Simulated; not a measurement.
Polymorphs of MgSi3N2

The calculation used DFT PBE, scalar-relativistic, plane waves, PAW. All cells share a 420 eV cutoff and Γ-centred k meshes spaced at most about 0.3 Å⁻¹ (about 0.25 or finer for metals, 2π included). No spin polarisation.

The zero of energy is the elements' standard structures at the same level (N₂ as a molecule); no fitted shifts are applied.

These are static total energies at zero pressure. Only the structures computed here compete, so a lower one can exist. No dispersion correction is applied, so the spacing and binding between layers, chains or molecules are poorly described (P6mm), and this can change margins and order among such cells.

Invented guesses were relaxed alike, and ends that match in structure were merged. ΔE counts from the first row. Coordination counts N atoms around Mg and Si (those within 1.25 times the shortest such distance or 1.15 times the sum of covalent radii; the shortest distance is added where it is long for a bond; a slash parts the counts of unlike sites). The ends were matched against large subsets of the Crystallography Open Database and the Materials Project, so a missing match doesn't prove that a structure is unreported.

| # | reached from | type and space group | atoms | Å³/atom | coordination | ΔE (meV/atom) | gap on mesh (eV) | in databases |
| --- | --- | --- | --- | --- | --- | --- | --- | --- |
| 1 | random cell | Fmmm (No. 69) | 6 | 18.0 | Mg 4 from 3.4 Å, Si 2/4 from 3.4 Å | 0 | 0.00 | no match |
| 2 | ErCo3Ge2 type (P6mm) | P6mm (No. 183) | 6 | 16.9 | Mg 12 from 3.6 Å, Si 2 | 149 | 0.00 | no match |
| 3 | TmCo3B2 type (P6/mmm) | P6/mmm (No. 191) | 6 | 12.2 | Mg 6 from 3.2 Å, Si 4 | 407 | 0.00 | no match |
| 4 | Gd2AlFe3 type (R-3m) | R-3m (No. 166) | 6 | 15.9 | Mg 6 from 3.0 Å, Si 2 | 418 | 0.00 | no match |
| 5 | random cell | R-3m (No. 166) | 6 | 13.6 | Mg 2, Si 1/6 from 2.8 Å | 441 | 0.00 | no match |
| 6 | La2CuSi3 type (P-6m2) | P-6m2 (No. 187) | 6 | 19.5 | Mg 6 from 3.1 Å, Si 6 from 3.1 Å/6+6 from 3.6 Å | 605 | 0.00 | no match |

The lowest: Space group Fmmm (No. 69), orthorhombic, a = 5.701 Å, b = 6.238 Å, c = 12.129 Å. Mg has 2 Si at 2.85 Å and 2 Si at 3.12 Å; Si on a site of symmetry mm2 has 2 N at 1.63 Å and 1 Si at 2.25 Å; Si on a site of symmetry mmm is surrounded by 2 Si at 2.25 Å, 2 Mg at 2.85 Å and 2 Mg at 3.12 Å; N is surrounded by 2 Si at 1.63 Å. Its energy over the elements is +0.18 eV/atom. A positive value: parting into the elements would lower its energy. An observed structure of this formula, if there is one, may be missing.

```
CELL_PARAMETERS angstrom
0.00000 3.11893 6.06454
2.85032 0.00000 6.06454
2.85032 3.11893 0.00000
ATOMIC_POSITIONS crystal
Mg 0.00000 0.00000 0.00000
Si 0.31445 0.31445 0.68555
Si 0.68555 0.68555 0.31445
Si 0.50000 0.50000 0.50000
N 0.50000 0.00000 0.50000
N 0.00000 0.50000 0.00000
```

The second: Space group P6mm (No. 183), hexagonal, a = 5.188 Å, c = 4.358 Å. Mg has 6 Si at 2.89 Å; Si has 2 N at 1.81 Å, 4 Si at 2.59 Å and 2 Mg at 2.89 Å; around N lie 3 Si at 1.81 Å. The shortest distance is 1.63 Å (Si–N) in the first and 1.81 Å (Si–N) in the second. The first holds Si–Si units of three or more atoms (shortest 2.25 Å); in the second the shortest Si–Si distance is 2.59 Å, near bonding range too. Cells relaxed within their symmetry can be saddle points.

```
Mg Si N
1.0
     5.18798    0.00000    0.00000
    -2.59399    4.49292    0.00000
     0.00000    0.00000    4.35754
Mg Si N
1 3 2
Direct
  0.00000 0.00000 0.68711
  0.50000 0.50000 0.39490
  0.50000 0.00000 0.39490
  0.00000 0.50000 0.39490
  0.66667 0.33333 0.16091
  0.33333 0.66667 0.16091
```

Some candidate types were left out of the draw beforehand, so a known form may be missing.
